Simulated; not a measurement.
# rocksalt-structured TbTe

Level of theory: DFT, PBE, scalar-relativistic, collinear spin; plane waves to 420 eV with PAW datasets, 10×10×10 k-mesh, Gaussian smearing of 0.05 eV; PAW files: the program's generated set soft_2.

```
Tb Te
1.0
     0.00000    3.13975    3.13975
     3.13975    0.00000    3.13975
     3.13975    3.13975    0.00000
Tb Te
1 1
Direct
  0.50000 0.50000 0.50000
  0.00000 0.00000 0.00000
```

The start was a prototype's sites filled with these elements; the Crystallography Open Database holds the compound in this structure.

Magnetic state: ferromagnetic, site spin moments Tb 5.57 μB.

The electronic state has lower symmetry than the lattice and leaves a non-hydrostatic stress of up to 0.2 GPa in this cell.

Path: Γ–X–U | K–Γ–L–W–X, with Γ = (0.000, 0.000, 0.000), X = (0.500, 0.000, 0.500), U = (0.625, 0.250, 0.625), K = (0.375, 0.375, 0.750), L = (0.500, 0.500, 0.500), W = (0.500, 0.250, 0.750) in reciprocal vectors of the calculation's cell.

Task: Is it a metal or an insulator, and if it has a gap, where are the band edges on this path?

Result: A metal: bands cross the Fermi level.

Levels between -6 and 6 eV from the Fermi level at the path's named points:
```tsv
point	spin	below E_F (eV)	above E_F (eV)
Γ	up	-4.10 -4.04 -4.00 -3.99 -3.89 -3.67 -3.31 -1.76 -1.72 -1.62	0.15 0.16 0.24 0.84 0.89 1.12 5.63
Γ	down	-2.27 -2.24 -2.20	0.16 0.21 0.31 0.39 0.57 0.61 0.61 0.81 0.92 1.14 1.27 1.30 1.30 5.75
X	up	-4.57 -4.14 -4.12 -4.00 -3.95 -3.87 -3.59 -3.21 -2.75 -2.61 -1.44	1.42 1.83 3.04 3.15 3.66
X	down	-4.45 -3.01 -3.00 -1.15 -0.12	0.03 0.33 0.44 0.69 0.84 0.90 1.76 2.32 3.85 3.90 4.29
U	up	-4.57 -4.39 -4.12 -3.99 -3.94 -3.88 -3.86 -3.54 -3.29 -2.99 -0.08	2.42 2.59 2.78 3.15 4.06
U	down	-4.37 -4.26 -3.38 -0.21 -0.07	0.10 0.33 0.45 0.68 0.83 0.97 2.86 3.26 3.43 3.66 4.56
K	up	-4.52 -4.40 -4.04 -4.04 -4.00 -3.94 -3.92 -3.48 -3.23 -3.03 -0.02	2.43 2.52 2.76 3.11 4.11
K	down	-4.37 -4.26 -3.37 -0.33 -0.12	0.28 0.32 0.48 0.71 0.79 0.93 2.87 3.29 3.42 3.69 4.54
L	up	-5.84 -4.02 -4.01 -3.95 -3.94 -3.86 -3.77 -3.75 -3.51 -3.05	1.94 2.24 2.26 2.33 4.92 4.95 5.75 5.82
L	down	-5.74 -3.68 -3.67 -0.17 -0.10	0.29 0.32 0.65 0.68 0.89 2.26 2.86 2.90 2.94 5.21 5.23
W	up	-4.38 -4.24 -4.20 -4.00 -3.98 -3.95 -3.85 -3.73 -3.46 -3.03	1.19 1.26 1.73 3.05 3.13
W	down	-4.14 -4.04 -4.04 -0.21 -0.05	0.26 0.33 0.69 0.73 0.79 1.74 1.78 2.17 3.71 3.90
```

Without a U the open 4f shell is pinned at the Fermi level, an artefact: in the real crystal it splits into occupied and empty levels away from it, and its large orbital moment is missing here. For elements this heavy, spin–orbit coupling would shift levels and gaps; it isn't included here. The run wasn't fully tested for a lower electronic state. The order of the orbitals lowers the symmetry, along an axis that is one of several equivalent ones. Site moments are of spin, integrated over atomic spheres. Only parallel moments were tried, so the real magnetic order may be another.

The open shells may stand above their lowest state, and forces and pressures are less sure for it. The relaxed cell is 9 % larger in volume than the cell of this structure in the Crystallography Open Database (28.51 Å³/atom, 1987). A miss this large may not be the functional's alone: the entry can be off stoichiometry, of another temperature or inexact.

The run behind this (2 atoms in its input, 2 SCF iterations) took 60 s of wall time on 2 threads of Arm Neoverse V2, with a peak memory of 1.4 GiB. Command: `dft run input.yaml --threads 2 --pin off --max-ram 2662MiB --backend cpu --events-out ev --progress --plain --runs-dir out`. The host was shared, so the time is rough. The program was a development build.
